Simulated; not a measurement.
The cell is CdTiO₃, cubic perovskite; cell and atoms were relaxed with r2SCAN. The symmetry is Pm-3m (No. 221, cubic); conventional cell a = 3.844 Å, 11.36 Å³ an atom. Cd has 12 O at 2.72 Å; Ti has 6 O at 1.92 Å; O has 2 Ti at 1.92 Å and 4 Cd at 2.72 Å.

```
Cd Ti O
1.0
     3.84368    0.00000    0.00000
     0.00000    3.84368    0.00000
     0.00000    0.00000    3.84368
Cd Ti O
1 1 3
Direct
  0.00000 0.00000 0.00000
  0.50000 0.50000 0.50000
  0.50000 0.50000 0.00000
  0.50000 0.00000 0.50000
  0.00000 0.50000 0.50000
```

The questions ask for values computed with an electronic-structure code on this geometry. No magnetic order and no zero-point or thermal motion; the cell was built from a prototype and may be hypothetical.

Given (6×6×6 mesh): PBE gives an indirect gap of 0.07 eV, from M to Γ; the least direct gap is 0.71 eV at Γ. (This is within a few times the smearing of 0.02 eV, so the filling near the edges can be smeared.)

(1) Estimate the gap with PBE+SOC on 6×6×6.

(2) How does the gap change from PBE to HSE06 (4×4×4)?

(3) Estimate the gap with PBE0 on 4×4×4.

(4) Order these levels by the gap that they give, smallest first.
A. PBE
B. HSE06
C. PBE0
D. r2SCAN

## Answers

(1) With PBE+SOC the valence top lies at M and the conduction bottom at Γ, 0.07 eV higher; the smallest vertical gap, at Γ, is 0.69 eV. (With 0.02 eV of smearing so small a gap leaves both edges partly filled, and it could close between the points sampled.) The gap differs by 0.00 eV from PBE's.

(2) The HSE06 gap is indirect, 1.50 eV (M to Γ), below the direct gap of 2.23 eV at Γ. The gap differs by +1.43 eV from PBE's.

(3) PBE0 gives an indirect gap of 2.20 eV, from M to Γ; the least direct gap is 2.92 eV at Γ. The gap differs by +2.13 eV from PBE's.

(4) A (0.07 eV), D (0.64 eV), B (1.50 eV), C (2.20 eV).

Only the levels marked +SOC include spin-orbit coupling.

The meshes of the hybrids are coarse, so their gaps aren't converged to the digits shown.

Timing: 7 timed runs behind this (inputs of 5 atoms) needed 1.4 to 68 s of wall time each (median 6.3 s), on 2 threads of AMD EPYC 7R13 (Zen 3), plus one NVIDIA H100 GPU for 3 of the runs. Among them: PBE band structure, 1.4 s on 2 threads; r2SCAN single point, 2.6 s on 2 threads; r2SCAN relaxation, 6.2 s on 2 threads; PBE relaxation, 6.3 s on 2 threads; HSE06 single point, 68 s on one NVIDIA H100 GPU, with 2 threads; PBE0 single point, 68 s on one NVIDIA H100 GPU, with 2 threads. Each time covers all that its run computed. The hosts were shared, so the times are rough. The program was a development build.
